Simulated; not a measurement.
BaO (rocksalt), relaxed with r2SCAN: the symmetry is Fm-3m (No. 225, cubic); conventional cell a = 5.544 Å, 21.30 Å³ an atom. Ba has 6 O at 2.77 Å; O has 6 Ba at 2.77 Å. It was then strained (epitaxial in the xy plane), atoms relaxed again within the symmetry left. Unstrained, HSE06 gives 3.322 eV (X, 6×6×6 mesh), and the band edges keep their places in every row. The normal direction was relaxed to zero stress. Only one sign of strain is shown, since it lowers the symmetry, and equivalent edge states can then move with another slope on the other side. Stress is positive in compression. The values are computed, spin-unpolarised, and not measurements.

Axes as in this cell:
```
CELL_PARAMETERS angstrom
0.00000 2.77194 2.77194
2.77194 0.00000 2.77194
2.77194 2.77194 0.00000
ATOMIC_POSITIONS crystal
Ba 0.00000 0.00000 0.00000
O 0.50000 0.50000 0.50000
```

```csv
strain (%),ε,"ΔE_g, HSE06 (eV)","Δσ_xx, r2SCAN (GPa)"
-4.0,-0.0400,-0.387,+7.64
-3.0,-0.0300,-0.287,+5.34
-2.5,-0.0250,-0.238,+4.30
-1.0,-0.0100,-0.094,+1.55
```

**Fit ΔE_g = a x + b x² to these rows by least squares, with x = ε.** The normal equations take Σx² = 3.225e-03, Σx³ = -1.076e-04, Σx⁴ = 3.771e-06, ΣxΔE = 3.098e-02 and Σx²ΔE = -1.036e-03, and give a = +9.27 eV, b = -10.0 eV; the largest residual is 0.000 eV.

**Fit the change of σ_xx in the same way.** Δσ_xx = -141.0 x + (1246) x² GPa. The slope, 141 GPa, is the biaxial modulus of the film.

**Predict the withheld row at -2.0 % (x = -0.0200).** ΔE_g ≈ +9.27 × (-0.0200) + (-10.0) × (-0.0200)² = -0.189 eV, and Δσ_xx ≈ +3.32 GPa. The runs give -0.189 eV and +3.32 GPa, off by 0.000 eV and 0.00 GPa.

Spin-orbit coupling is left out.

Wall time of the runs with 2 atoms in the input: r2SCAN single point (6 runs), 1.7 to 11 s each on 2 threads; HSE06 single point (6 runs), 31 s to 4.2 min each on 2 threads, plus one NVIDIA H100 GPU for 3 of the runs. They ran on 2 threads of AMD EPYC 7R13 (Zen 3), where recorded, plus one NVIDIA H100 GPU for 3 of the runs. Each time covers all that its run computed. Some hosts were shared with other jobs. The program was a development build.
